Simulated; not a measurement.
**Polymorphs of TaBr4F**

Level of theory: DFT PBE, scalar-relativistic, plane waves, PAW. All cells share a 420 eV cutoff and Γ-centred k meshes spaced at most about 0.3 Å⁻¹ (about 0.25 or finer for metals, 2π included). Spin is collinear in cells that carry moments; the others ran without spin or lost their moments.

Energies over the elements count from the elements' standard structures at the same level (F₂ as a molecule), with no fitted energy shifts. The references include crystalline Br.

These are static total energies at zero pressure. The comparison covers the computed candidates alone. Weakly bound directions are ill-defined at this level, which has no dispersion term (F-43m at 52.1 Å³/atom), and this can change margins and order among such cells. These runs have no spin–orbit coupling, which can matter for Ta. The zero gap of F-43m at 24.2 Å³/atom may come from the functional, which often closes small gaps. The reference form of Br is held partly by dispersion forces, which this level lacks. The magnetic state reached may not be the lowest.

Invented guesses were relaxed alike, and ends that match in structure, energy and magnetic state were merged. ΔE counts from the first row. Coordination counts Br or F atoms around Ta (for each partner element, those within 1.25 times its shortest distance or 1.15 times the sum of covalent radii, where it is the nearest in units of that sum or under 1.3; the shortest distance is added where it exceeds 1.18 times the sum of covalent radii). The ends were matched against large subsets of the Crystallography Open Database and the Materials Project, so a missing match doesn't prove that a structure is unreported.

```csv
#,reached from,type and space group,atoms,Å³/atom,coordination,ΔE (meV/atom),gap on mesh (eV),moments,in databases
1,RbClO4 type (F-43m),F-43m (No. 216),6,52.1,Ta 4,0,0.08,none,no match
2,YHoC4 type (P4/mmm),P4/mmm (No. 123),6,29.9,Ta 2,806,0.00,"parallel, 0.9 μB",no match
3,HfTiW4 type (F-43m),F-43m (No. 216),6,24.2,Ta 12 from 3.5 Å,1655,0.00,"parallel, 2.2 μB",no match
```

The lowest: Space group F-43m (No. 216), cubic, a = 10.770 Å. Around Ta lie 4 Br at 2.36 Å; Br has 1 Ta at 2.36 Å, 6 Br at 3.76–3.86 Å and 3 F at 4.46 Å; around F lie 12 Br at 4.46 Å (long against the sum of covalent radii). Its energy over the elements is −0.723 eV/atom. It lies below the elements, which doesn't yet make it stable against other compounds or structures. An observed structure of this formula, if there is one, may be missing.

```cif
data_structure
_symmetry_space_group_name_H-M 'P 1'
_symmetry_Int_Tables_number 1
_cell_length_a 7.6156
_cell_length_b 7.6156
_cell_length_c 7.6156
_cell_angle_alpha 60.000
_cell_angle_beta 60.000
_cell_angle_gamma 60.000
_cell_volume 312.32
loop_
_atom_site_label
_atom_site_type_symbol
_atom_site_fract_x
_atom_site_fract_y
_atom_site_fract_z
_atom_site_occupancy
Ta1 Ta 0.00000 0.00000 0.00000 1
Br1 Br 0.12665 0.12665 0.12665 1
Br2 Br 0.62005 0.12665 0.12665 1
Br3 Br 0.12665 0.12665 0.62005 1
Br4 Br 0.12665 0.62005 0.12665 1
F1 F 0.50000 0.50000 0.50000 1
```

The second: Space group P4/mmm (No. 123), tetragonal, a = 4.798 Å, c = 7.784 Å. Ta is surrounded by 2 Br at 2.36 Å; Br on its first site is surrounded by 1 Ta at 2.36 Å; around Br on its second site lie 1 F at 2.53 Å and 1 Br at 2.72 Å; F is surrounded by 2 Br at 2.53 Å (long against the sum of covalent radii). Counting Br or F atoms around Ta, the first has Ta 4 and the second has Ta 2. Cells relaxed within their symmetry can be saddle points. Some candidate types were left out of the draw beforehand, so a known form may be missing.
